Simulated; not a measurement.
Two states of CrAuS₂

```
Au Cr S
1.0
     1.72920    2.86460    0.01594
    -1.76392    2.88465    0.06550
    -1.85417    1.06484    7.28603
Au Cr S
1 1 2
Direct
  0.82734 0.35210 0.50063
  0.33573 0.34365 0.99672
  0.93759 0.11341 0.81846
  0.72964 0.54291 0.18171
```

Method: r2SCAN, with U_eff = 5.74 eV on Cr d (all-electron-ortho-atomic projectors); PAW, plane waves to 500 eV, 6×6×3 (shifted by 0.5, 0, 0 steps) mesh, fermi-dirac occupations (width 0.1 eV), atoms fixed.

State A: Cr2 up (collinear spin). State B: no moments (no spin polarisation).

Problem. Compare the two self-consistent states.

Solution. State A is lower by 894.9 meV an atom at zero smearing; in free energy at this smearing B lies +887.8 meV an atom from A.

| state | free energy (meV/atom) | largest moment in a small sphere (μB) | net moment (μB/cell) | gap on mesh (eV) | pressure (GPa) | largest force (eV/Å) |
| --- | --- | --- | --- | --- | --- | --- |
| A | 0.0 | 3.02 | 3.00 | 0.56 | 7.9 | 1.09 |
| B | 887.8 | 0.00 | 0.00 | metal | 4.1 | 0.99 |

Origin: a strained cell with displaced atoms, so it need not be a known compound. Caveats: an odd or shifted mesh can miss the band edges, so this level's true gap may be smaller; no spin-orbit coupling, which can shift this gap by tenths of an eV; the stability of the state was not judged; odd electron count without spin polarisation, so a magnetic state may lie lower; the k mesh is coarse if the cell is a metal.

Of two timed runs behind this (inputs of 4 atoms), the shorter took 2.2 min of wall time and the longer 6.2 min, on one thread (processor not recorded). Launch command: `dft run input.yaml --threads 1 --pin off --max-ram 2560MiB --backend cpu --events-out ev --progress --plain --runs-dir out`. The program was a development build.
